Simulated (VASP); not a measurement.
# From an unnamed-code input to VASP: CdO (strained zincblende)

Unnamed-code input

```yaml
crystal:
  lattice:
    - [0.0, 2.5775571142, 2.535717771]
    - [2.5775571142, 0.0, 2.535717771]
    - [2.5775571142, 2.5775571142, 0.0]
  atoms:
    - { symbol: Cd, position: [0.0, 0.0, 0.0] }
    - { symbol: O, position: [0.25, 0.25, 0.25] }
kpoints:
  mp_grid: { grid: [8, 8, 8] }
  band_path:
    path:
      - [0.0, 0.0, 0.0]
      - [-0.5, -0.5, 0.0]
      - [-0.375, -0.375, 0.25]
      - [-0.375, 0.0, 0.375]
      - [0.0, 0.0, 0.5]
      - [-0.5, -0.25, 0.25]
    npoints: 1
hamiltonian:
  xc: r2scan
scf:
  occupations: { method: fermi_dirac, width: 0.02 }
  n_extra_bands: 4
output:
  forces: true
  stress: true
  eigenvalues: true
```

Problem. Translate this input to VASP.

Solution. 

INCAR

```
PREC = Accurate
ISIF = 2
ENCUT = 520
IBRION = -1
LWAVE = .FALSE.
METAGGA = R2SCAN
LCHARG = .FALSE.
NBANDS = 16
ALGO = Normal
ISMEAR = -1
SIGMA = 0.02
EDIFF = 1E-7
NSW = 0
LREAL = .FALSE.
NELM = 120
LASPH = .TRUE.
```

KPOINTS

```
KPOINTS created by Atomic Simulation Environment
0
Gamma
8 8 8
0 0 0
```

KPOINTS_OPT

```
special points
6
Reciprocal
0.0000000000 0.0000000000 0.0000000000 1
-0.5000000000 -0.5000000000 0.0000000000 1
-0.3750000000 -0.3750000000 0.2500000000 1
-0.3750000000 0.0000000000 0.3750000000 1
0.0000000000 0.0000000000 0.5000000000 1
-0.5000000000 -0.2500000000 0.2500000000 1
```

POSCAR

```
Cd O
 1.0000000000000000
     0.0000000000000000    2.5775571142000002    2.5357177709999998
     2.5775571142000002    0.0000000000000000    2.5357177709999998
     2.5775571142000002    2.5775571142000002    0.0000000000000000
 Cd  O
   1   1
Cartesian
  0.0000000000000000  0.0000000000000000  0.0000000000000000
  1.2887785571000001  1.2887785571000001  1.2678588854999999
```

VASP ran with the recommended PBE PAW datasets (18 valence electrons in the cell). Other inputs would serve too.

```tsv
	unnamed code	VASP
gap between bands v and c	0.04 eV	0.02 eV
least direct gap	0.04 eV	0.02 eV
pressure	-3.3 GPa	-2.0 GPa
```

The two codes use different PAW datasets and cutoffs. VASP's cell holds 18 valence electrons and the unnamed code's 26. The unnamed code's stress includes a Pulay correction; VASP's doesn't.
